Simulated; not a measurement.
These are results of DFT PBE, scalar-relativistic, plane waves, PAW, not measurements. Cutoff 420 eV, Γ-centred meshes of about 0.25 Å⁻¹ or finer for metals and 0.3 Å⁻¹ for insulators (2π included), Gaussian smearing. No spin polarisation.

All energies are static (0 K, no zero-point motion).

Two forms of Cs4La3B were relaxed alike.

1.

```
CELL_PARAMETERS angstrom
6.02120 0.00000 0.00000
0.00000 6.02120 0.00000
0.00000 0.00000 12.56280
ATOMIC_POSITIONS crystal
Cs 0.00000 0.50000 0.19568
Cs 0.50000 0.00000 0.80432
Cs 0.00000 0.50000 0.80432
Cs 0.50000 0.00000 0.19568
La 0.00000 0.50000 0.50000
La 0.50000 0.00000 0.50000
La 0.50000 0.50000 0.50000
B 0.00000 0.00000 0.50000
```

2.

```
CELL_PARAMETERS angstrom
6.16097 0.00000 0.00000
-3.08049 5.33556 0.00000
0.00000 0.00000 20.38435
ATOMIC_POSITIONS crystal
Cs 0.33333 0.66667 0.19759
Cs 0.66667 0.33333 0.80241
Cs 0.33333 0.66667 0.59983
Cs 0.66667 0.33333 0.40017
La 0.50000 0.00000 0.00000
La 0.00000 0.50000 0.00000
La 0.50000 0.50000 0.00000
B 0.00000 0.00000 0.00000
```

Question: Which is lower in energy, and by how much?

Answer: Cell 2 is lower, by 62 meV/atom. Cell 1 has space group P4/mmm (No. 123), 56.9 Å³/atom and no gap on its mesh; cell 2 has space group P-3m1 (No. 164), 83.8 Å³/atom and no gap. Counting Cs or La atoms around B (for each partner element, those within 1.25 times its shortest distance or 1.15 times the sum of covalent radii, where it is the nearest in units of that sum or under 1.3), cell 1 has B 4 and cell 2 has B 6. The lower one is the more open, so pressure narrows the difference. Even the lower one lies +0.61 eV/atom against the reference forms of the elements (uncorrected), so neither is stable at this level. In cell 1, Cs has 1 La at 3.82 Å, 4 Cs at 4.26 Å, 2 B at 4.87 Å, 2 La at 4.87 Å and 1 Cs at 4.92 Å; La on a site of symmetry mmm has 2 B at 3.01 Å, 2 La at 3.01 Å, 2 Cs at 3.82 Å and 4 La at 4.26 Å; B has 4 La at 3.01 Å, 4 La at 4.26 Å and 8 Cs at 4.87 Å; 1 more site not described. In cell 2, Cs on its first site is surrounded by 3 La at 4.40 Å, 3 B at 5.37 Å and 3 Cs at 5.45 Å; La is surrounded by 4 La at 3.08 Å, 2 B at 3.08 Å and 2 Cs at 4.40 Å; around B lie 6 La at 3.08 Å; 1 more site not described. Both come from trial cells of a structure search, whose lowest cell (Cm, 67.2 Å³/atom) lies 0.34 eV/atom below the lower of the two.

A magnetic state wasn't ruled out in cells without spin, among them P4/mmm. With atoms moved at random, cell 2 (by 0.34 eV/atom) fell into a lower structure. Cell 1 had no clear such test and can be a saddle point. Some structure types and database cells were kept out of the candidates from the start, so a known form may be missing.

Wall-clock times, where recorded: PBE cell relaxation (3 runs, 8 atoms), 88 s to 10 min each on 1 to 4 threads; PBE phonon run, 10 min on 3 threads. They ran on Arm Neoverse V1. Launch command of the longest: `dft run input.yaml --threads 3 --pin off --max-ram 7680MiB --backend cpu --events-out ev --progress --plain --runs-dir out`. This isn't a like-for-like benchmark. The hosts were shared with other jobs. The program was a development build.
